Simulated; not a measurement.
# Si₂SnSe₂: zone-centre modes

These are results of an electronic-structure code, DFT PBE, scalar-relativistic, plane waves, PAW, not measurements. Plane waves to 420 eV; Γ-centred k mesh 12×12×6; Gaussian smearing of 0.10 eV. No spin polarisation. Phonons by linear response, acoustic sum rule imposed.

The cell, relaxed at this level:
```
CELL_PARAMETERS angstrom
4.08473 0.00000 0.00000
-2.04236 3.53748 0.00000
0.00000 0.00000 8.91559
ATOMIC_POSITIONS crystal
Si 0.33333 0.66667 0.46195
Si 0.66667 0.33333 0.53805
Sn 0.00000 0.00000 0.00000
Se 0.33333 0.66667 0.20078
Se 0.66667 0.33333 0.79922
```

It was reached by relaxing an invented guess, and it needn't be the stable form of this composition. Spin–orbit coupling is left out, which matters for heavy elements.

Question: Is this structure stable against zone-centre distortions?

Answer: No: 2 of the 12 optical modes are imaginary.

Question: List the optical modes at Γ (i marks imaginary ones).

Answer:
```csv
frequency (cm⁻¹),degeneracy
16i,2
92,2
110,2
150,1
183,1
315,1
419,1
448,2
```

The PBE phonon run behind this took 8.3 min (wall time) on one thread of Intel Xeon Platinum 8488C (Sapphire Rapids), with a peak memory of 1.7 GiB. The host was shared, and the program was a development build.
